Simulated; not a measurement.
Clean, relaxed (100) surface of LaSb, space group Fm-3m (No. 225) (top face towards +c):

```xyz
6
Lattice="4.5631 0.0000 0.0000 0.0000 4.5631 0.0000 0.0000 0.0000 23.4532" Properties=species:S:1:pos:R:3 pbc="T T T"
La    0.0000    0.0000    8.5000
Sb    2.2815    2.2815    8.5000
La    2.2815    2.2815   11.7054
Sb    0.0000    0.0000   11.6649
La    0.0000    0.0000   14.8154
Sb    2.2815    2.2815   14.9476
```

The calculation used DFT PBEsol, scalar-relativistic, plane waves, PAW. Plane waves to 420 eV, a k mesh through Γ of 6×6×1 on the computed 6-atom cell and Gaussian smearing (0.10 eV); no spin polarisation. The cell repeats along c with a dipole correction in the vacuum.

Several species are adsorbed on the top face in turn, one per 20.8 Å², without spin polarisation, so weakly bound open-shell ends would lie too high. E_ads counts from the clean slab and the free adsorbate (spin-polarised where open-shell); negative means bound. Each value is the lowest end among the sites tried, with the slab's lower part held and a dipole correction; heights count from the highest slab atom.

Problem. Order them from strongest to weakest binding.
A. H (atom)
B. NH

Solution. B (-4.07 eV), A (-1.96 eV).

Problem. Where do they sit, and how do they change the surface?

Solution. 
| adsorbate | sites tried | E_ads (eV) | closest contact with each bonded element | bonded neighbours | height (Å) | Δp (e·Å) |
| --- | --- | --- | --- | --- | --- | --- |
| NH | 3 | -4.07 | N–Sb 2.12 Å; N–La 2.57 Å | 3 | 1.05 | +0.141 |
| H (atom) | 3 | -1.96 | H–Sb 2.28 Å; H–La 2.29 Å | 2 | 0.05 | +0.016 |

Adsorbates that don't bind, break up or rebuild the slab are left out.

Each end is a local minimum or symmetric point. Spin-orbit coupling is left out, which matters for the bands of heavy elements. The rocksalt structure is a prototype's; whether LaSb takes it wasn't checked.

NH binds about twice as strongly as atomic H, in line with the number of bonds each can form: NH has two half-filled N 2p orbitals, H only a half-filled 1s. In LaSb the filled valence states are mainly Sb 5p, and La is close to trivalent. The N–Sb contact of 2.12 Å is that of a covalent single bond, and the N–La contact adds a polar, imide-like component. NH thus probably draws charge from surface Sb while also being held by La.

Hydrogen behaves differently. Its 2.28 Å contact to Sb is far too long for a normal Sb–H bond, whereas 2.29 Å to La suits a hydride. Its position almost level with the outermost atom suggests why the dipole change is small even if charge transfer is substantial.

Strong binding relative to a free atom doesn't imply that H₂ will dissociate: -1.96 eV doesn't repay half the H₂ bond energy, so recombination is favoured energetically at this coverage. Whether adsorbed NH resists splitting into N and H remains open.

Wall-clock times, where recorded: PBEsol cell relaxation (2 atoms), 8.9 s; PBEsol relaxation (7 runs, 6 to 8 atoms), 36 s to 6.2 min each. They ran on 4 threads of Arm Neoverse V1. Launch command: `dft run input.yaml --threads 4 --pin off --max-ram 10240MiB --backend cpu --events-out ev --progress --plain --runs-dir out`. Each time covers all that its run computed. The hosts were shared, and the program was a development build.
